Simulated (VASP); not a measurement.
Wanted: the native input for a VASP 6.6.1 run.

| Property | Result |
| --- | --- |
| Task | single point |
| Functional | LDA |
| Potentials or basis | VASP PAW PBE potentials, release 64 (Gd, S) |
| Cutoff | 520 eV |
| k mesh | 5 × 5 × 5 |
| Occupations | gaussian, width 0.05 eV |
| Spin | non-collinear spin, random start |
| Starting moments | [[5.071, 4.878, 2.054], [-0.0, 0.0, 0.0]] μB |
| Further INCAR settings | ALGO = Normal; EDIFF = 1e-06; NBANDS = 36 |

The structure of GdS lies in POSCAR:

```
GdS
1.0
    0.0000000000      3.0461880900      3.0461880900
    3.0461880900      0.0000000000      3.0461880900
    3.0461880900      3.0461880900      0.0000000000
Gd S
1 1
Direct
    0.0000000000      0.0000000000      0.0000000000
    0.2500000000      0.2500000000      0.2500000000
```

The cell comes from a database or a generator and needn't be the stable form of this composition.

These files were run (other wordings do the same):

INCAR

```
ALGO = Normal ; EDIFF = 1E-6
ENCUT = 520 ; GGA = CA
ISIF = 2 ; ISMEAR = 0
LASPH = T ; LCHARG = F
LMAXMIX = 6 ; LNONCOLLINEAR = T
LORBIT = 11 ; LREAL = F
LWAVE = F ; MAGMOM = 5.071 4.878 2.054 0 0 0
NBANDS = 36 ; NELM = 100
PREC = Accurate ; SIGMA = 0.05
```

KPOINTS

```
k-points
0
Gamma
  5 5 5
```

Potentials or basis: VASP PAW PBE potentials, release 64 (Gd, S).

Launch:

```console
$ cat potpaw_PBE.64/Gd/POTCAR potpaw_PBE.64/S/POTCAR > POTCAR
$ mpirun -np 1 vasp_ncl > vasp.out
```

It gave:

```yaml
Pressure: 0.6 GPa
Band_gap_on_the_k_mesh: none (metal or under the smearing width)
Net_moment: 6.70 μB per cell
Valence_electrons_inside_the_program's_atomic_spheres: Gd 15.27; S 3.77
```

Caveat: the PAW data sets were made with another functional, which shifts forces and pressure a little; spin-orbit coupling is left out, which moves the levels of the heavy elements; a cell with one magnetic atom can't hold antiferromagnetic order, which such compounds often take; without U or exact exchange the f levels are misplaced, which can close gaps and shift moments and volumes.

It took 8.8 min on 1 thread of Intel(R) Xeon(R) 6975P-C (Granite Rapids) (shared host), peak memory 0.53 GiB.
